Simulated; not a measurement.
**What a trial cell of Ti₂O relaxes into**

Theory: DFT PBE, scalar-relativistic, plane waves, PAW. Cutoff 420 eV, Γ-centred k mesh, Gaussian smearing, no spin polarisation in the final step.

Ti₂O was placed on the sites of a reported BeCl2 cell (Ibam, No. 72), with O in place of Be, Ti in place of Cl, at a guessed volume.

```
Ti O
1.0
    -2.23427    4.14598    2.20975
     2.23427   -4.14598    2.20975
     2.23427    4.14598   -2.20975
Ti O
4 2
Direct
  0.11171 0.20700 0.31871
  0.88829 0.79300 0.68129
  0.38829 0.70700 0.09529
  0.61171 0.29300 0.90471
  0.25000 0.25000 0.00000
  0.75000 0.75000 0.00000
```

Cell and atoms relax at zero pressure; the relaxation can't lower the symmetry of the start. After a coarse first stage the cell is made exact in the group found at 0.06 Å.

Energies over the elements count from the elements' standard structures at the same level (O₂ as a molecule), with no empirical corrections.

Task: What does it relax into?

Result: It keeps Ibam (No. 72), but not the shape of the type it started on. Conventional cell: a = 3.016 Å, b = 10.052 Å, c = 5.510 Å. Ti is coordinated by 2 O at 2.01 Å; around O lie 4 Ti at 2.01 Å.

```cif
data_structure
_symmetry_space_group_name_H-M 'Ibam'
_symmetry_Int_Tables_number 72
_cell_length_a 3.0156
_cell_length_b 10.0516
_cell_length_c 5.5100
_cell_angle_alpha 90.000
_cell_angle_beta 90.000
_cell_angle_gamma 90.000
_cell_volume 167.02
loop_
_atom_site_label
_atom_site_type_symbol
_atom_site_symmetry_multiplicity
_atom_site_Wyckoff_symbol
_atom_site_fract_x
_atom_site_fract_y
_atom_site_fract_z
_atom_site_occupancy
Ti1 Ti 8 j 0.15886 0.13782 0.00000 1
O1 O 4 a 0.00000 0.00000 0.25000 1
```

Task: What are its volume, energy, density and gap?

Result: The volume per atom is 13.92 Å³, the density is 4.44 g/cm³ and the energy over the elements is -1.50 eV/atom. The gap on the 14×14×14 mesh is 0 eV (a metal).

The final run used a 14×14×14 mesh on its 6-atom cell and 0.10 eV smearing. For metals, differences of a few meV/atom aren't resolved. Symmetry constrained the relaxation, so the result can be a saddle point.

Run times: 5 timed runs behind this (inputs of 2 to 6 atoms) took 5.6 s to 5.1 min of wall time each (median 39 s), on 1 to 4 threads (processor not recorded). For example: PBE single point, 36 s on one thread; PBE cell relaxation (2 runs), 5 to 5.1 min each on one thread. This isn't a like-for-like benchmark. The program was a development build.
